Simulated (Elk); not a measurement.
# Core-level binding energy of Zr in elemental Zr

```yaml
crystal:
  lattice:
    - [3.21918, 0.00000, 0.00000]
    - [-1.60959, 2.78789, 0.00000]
    - [0.00000, 0.00000, 5.21508]
  atoms:
    - { symbol: Zr, position: [0.33333, 0.66667, 0.25000] }
    - { symbol: Zr, position: [0.66667, 0.33333, 0.75000] }
```

The cell is held at a set volume and isn't relaxed, so it needn't be at zero pressure.

Level of theory: DFT with PBE, scalar-relativistic, in Elk 11.2.3 (with local patches); a Γ-centred 9×9×5 k mesh, Fermi–Dirac smearing of 0.082 eV, R·Kmax = 7, lmax = 8, sphere radii Zr 2.86 bohr, no spin polarisation. all-electron APW+lo with Dirac cores.

Elk's basis wasn't converged run by run.

Part or all of an electron is taken from a core state of atom 1 (Zr) and put into the lowest empty bands, so the cell stays neutral. The hole repeats at 3.2 Å and is shared by both spins, which makes its energy higher than that of a spin-polarised hole, most of all for deep s shells.

| hole | ground-state level below the Fermi level (eV) | ΔE per electron (eV) | level below the new Fermi level (eV) | valence charge drawn into the sphere (e) |
| --- | --- | --- | --- | --- |
| 0.50 in 3d5/2 | 167.77 | 172.66 | 177.53 | 0.532 |
| 0.75 in 3d5/2 | 167.77 | 175.07 | 182.32 | 0.809 |
| 1.00 in 3d5/2 | 167.77 | 177.47 | ? | 1.091 |
| 1.00 in 3d3/2 | 170.26 | 180.07 | 189.77 | 1.091 |

(1) Give the missing entry: row "1.00 in 3d5/2", column "level below the new Fermi level (eV)".

(2) Which two entries should agree by Slater's transition-state argument, and do they?

(3) What spin–orbit splitting do the two whole holes give?

(4) Replace the atom by Nb (the equivalent core). How alike is the screening?

## Answers

(1) 187.07.

(2) The level at half a hole and the energy of the whole hole: 177.53 against 177.47 eV, a difference of 0.05 eV. The whole hole costs 9.7 eV more than the depth of the ground-state level.

(3) 2.60 eV, against 2.50 eV between the ground-state levels.

(4) The sphere gains 1.076 e over the ground state, against 1.091 e of valence charge with the whole hole.

Cost: 6 timed runs behind this (inputs of 2 atoms) took 4.3 to 9.1 s of wall time each (median 8.7 s), on one thread of Intel Xeon 6975P-C (Granite Rapids). Launch command: `OMP_NUM_THREADS=1 elk`. The hosts were shared with other jobs.
